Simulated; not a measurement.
Computed with DFT PBE, scalar-relativistic, plane waves, PAW. Settings: cutoff 420 eV, Γ-centred meshes spaced at most about 0.3 Å⁻¹, and about 0.25 Å⁻¹ or finer for metals (2π included), Gaussian smearing. No spin polarisation.

Temperature and zero-point effects are left out.

Two forms of Ga₂GeSe₂ were relaxed alike.

A.

```cif
data_structure
_symmetry_space_group_name_H-M 'P-3m1'
_symmetry_Int_Tables_number 164
_cell_length_a 3.8835
_cell_length_b 3.8835
_cell_length_c 22.2511
_cell_angle_alpha 90.000
_cell_angle_beta 90.000
_cell_angle_gamma 120.000
_cell_volume 290.63
loop_
_atom_site_label
_atom_site_type_symbol
_atom_site_symmetry_multiplicity
_atom_site_Wyckoff_symbol
_atom_site_fract_x
_atom_site_fract_y
_atom_site_fract_z
_atom_site_occupancy
Ga1 Ga 2 d 0.66667 0.33333 0.76718 1
Ga2 Ga 2 d 0.66667 0.33333 0.65603 1
Ge1 Ge 2 d 0.33333 0.66667 0.01736 1
Se1 Se 2 c 0.00000 0.00000 0.60476 1
Se2 Se 2 c 0.00000 0.00000 0.81858 1
```

B.

```cif
data_structure
_symmetry_space_group_name_H-M 'P-3m1'
_symmetry_Int_Tables_number 164
_cell_length_a 3.7075
_cell_length_b 3.7075
_cell_length_c 9.8550
_cell_angle_alpha 90.000
_cell_angle_beta 90.000
_cell_angle_gamma 120.000
_cell_volume 117.31
loop_
_atom_site_label
_atom_site_type_symbol
_atom_site_symmetry_multiplicity
_atom_site_Wyckoff_symbol
_atom_site_fract_x
_atom_site_fract_y
_atom_site_fract_z
_atom_site_occupancy
Ga1 Ga 2 d 0.33333 0.66667 0.19631 1
Ge1 Ge 1 a 0.00000 0.00000 0.00000 1
Se1 Se 2 d 0.33333 0.66667 0.67209 1
```

Question: Which form is favoured at zero pressure, and by what margin per atom?

Answer: A is lower, by 186 meV/atom. A has space group P-3m1 (No. 164), 29.1 Å³/atom and no gap on its mesh; B has space group P-3m1 (No. 164), 23.5 Å³/atom and no gap. Counting Ge or Se atoms around Ga (for each partner element, those within 1.25 times its shortest distance or 1.15 times the sum of covalent radii, where it is the nearest in units of that sum or under 1.3; a plus sign parts groups by distance over the sum of covalent radii), A has Ga 3 and B has Ga 3+3. A holds Ge–Ge nets (shortest 2.37 Å); in B the shortest Ge–Ge distance is 3.71 Å. Both come from invented guesses. The lowest form computed isn't among them: it has space group P-3m1 (No. 164), 27.6 Å³/atom and lies 96 meV/atom below the best shown.

No dispersion correction is applied, so the spacing and binding between layers, chains or molecules are poorly described (P-3m1 at 29.1 Å³/atom, P-3m1 at 23.5 Å³/atom), and this can change margins and order among such cells. Cells relaxed within their symmetry can be saddle points. Some candidate types were left out of the draw beforehand, so a known form may be missing.
